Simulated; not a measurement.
Theory: DFT PBE, scalar-relativistic, plane waves, PAW. Settings: cutoff 420 eV, Γ-centred meshes spaced at most about 0.3 Å⁻¹, and about 0.25 Å⁻¹ or finer for metals (2π included), Gaussian smearing. No spin polarisation in the final relaxations.

All energies are static (0 K, no zero-point motion).

Compare these two cells of GaPt3, each relaxed at this level.

A. Space group Pm-3m (No. 221), cubic, a = 3.942 Å. Ga has 12 Pt at 2.79 Å; Pt has 4 Ga at 2.79 Å and 8 Pt at 2.79 Å.

B. Space group Fm-3m (No. 225), cubic, a = 6.299 Å. Around Ga lie 8 Pt at 2.73 Å and 6 Pt at 3.15 Å; around Pt on a site of symmetry m-3m lie 8 Pt at 2.73 Å and 6 Ga at 3.15 Å; Pt on a site of symmetry -43m is surrounded by 4 Ga at 2.73 Å, 4 Pt at 2.73 Å and 6 Pt at 3.15 Å.

**Question.** Which form is favoured at zero pressure, and by what margin per atom?

**Answer.** A is lower, by 173 meV/atom. A has the Cu3Au (L1_2) type, space group Pm-3m (No. 221), 15.3 Å³/atom and no gap on its mesh; B has the BiF3 (D0_3) type, space group Fm-3m (No. 225), 15.6 Å³/atom and no gap. Counting all near atoms (those within 1.25 times the shortest distance at each site; a plus sign parts nearer from farther groups), A has Ga 12, Pt 12 and B has Ga 8+6, Pt 8+6. Both come from invented guesses. The part of the Crystallography Open Database at hand lists GaPt3 in space group No. 127, which no cell shown has.

Spin–orbit coupling, which can matter for Pt, is left out. Cells relaxed within their symmetry can be saddle points.

Of two of the runs behind this (PBE cell relaxation; inputs of 4 atoms), the shorter needed 74 s of wall time and the longer 92 s, on one thread of Intel Xeon at 2.5 GHz (Skylake/Cascade Lake). Launch command: `dft run input.yaml --threads 1 --pin off --max-ram 2560MiB --backend cpu --events-out ev --progress --plain --runs-dir out`. The hosts were shared with other jobs. The program was a development build.
